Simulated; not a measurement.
All numbers below come from DFT PBE, scalar-relativistic, plane waves, PAW. Settings: cutoff 420 eV, Γ-centred meshes spaced at most about 0.3 Å⁻¹, and about 0.25 Å⁻¹ or finer for metals (2π included), Gaussian smearing. No spin polarisation in the final relaxations.

Temperature and zero-point effects are left out.

Two forms of AlCu3 were relaxed alike.

A.

Space group P-6m2 (No. 187). a = 2.680 Å, b = 2.680 Å, c = 8.234 Å, α = 90.00°, β = 90.00°, γ = 120.00°
| atom | site | symmetry | x | y | z |
| --- | --- | --- | --- | --- | --- |
| Al | 1e | -6m2 | 0.6667 | 0.3333 | 0.0000 |
| Cu | 2h | 3m. | 0.3333 | 0.6667 | 0.7494 |
| Cu | 1f | -6m2 | 0.6667 | 0.3333 | 0.5000 |

B.

Space group Cmmm (No. 65). a = 5.324 Å, b = 6.859 Å, c = 2.765 Å, α = 90.00°, β = 90.00°, γ = 90.00°
```
atom  site  symmetry       x       y       z
  Al    2a       mmm  0.0000  0.0000  0.0000
  Cu    4f     ..2/m  0.2500  0.2500  0.5000
  Cu    2b       mmm  0.5000  0.0000  0.0000
```

Question: Which form is favoured at zero pressure, and by what margin per atom?

Answer: B is lower, by 87 meV/atom. A has Al and Cu ordered on hcp sites, space group P-6m2 (No. 187), 12.8 Å³/atom and no gap on its mesh; B has Al and Cu ordered on fcc sites, space group Cmmm (No. 65), 12.6 Å³/atom and no gap. In A, around Al lie 6 Cu at 2.58 Å and 6 Al at 2.68 Å; around Cu on a site of symmetry 3m lie 9 Cu at 2.57–2.68 Å and 3 Al at 2.58 Å; around Cu on a site of symmetry -6m2 lie 12 Cu at 2.57–2.68 Å. In B, around Al lie 10 Cu at 2.57–2.66 Å and 2 Al at 2.77 Å; around Cu on a site of symmetry 2/m lie 4 Al at 2.57 Å and 8 Cu at 2.57–2.77 Å; Cu on a site of symmetry mmm has 8 Cu at 2.57 Å, 2 Al at 2.66 Å and 2 Cu at 2.77 Å. Both come from invented guesses.

Cells relaxed within their symmetry can be saddle points.

The fcc-based ordering is favoured by 87 meV/atom, and the likeliest reason is how the Al atoms are distributed. In A they fill whole close-packed layers, so each has 6 Al among its listed neighbours. In B they touch only along chains, with 2 Al at 2.77 Å and 10 Cu around each. The shortest Al–Cu distances are nearly the same in both forms, which suggests that the number of unlike contacts matters more than their length. Such contacts are favourable in Cu–Al alloys because Al s and p states mix with the Cu s and d states, and B's slightly smaller volume fits this picture. The stacking changes along with the order, so the margin is not a pure fcc–hcp difference, though for close-packed Cu-rich metal the stacking part is probably the smaller one. The comparison does not make B the ground state of AlCu3, since orderings that avoid Al–Al contacts altogether, including those on the bcc lattice known from Cu-rich Cu–Al alloys, could lie lower.

Of two of the runs behind this (PBE cell relaxation; inputs of 4 atoms), the shorter took 1.7 min of wall time and the longer 4.6 min, on one thread of Intel Xeon 6975P-C (Granite Rapids). Launch command: `dft run input.yaml --threads 1 --pin off --max-ram 2560MiB --backend cpu --events-out ev --progress --plain --runs-dir out`. The hosts were shared, and the program was a development build.
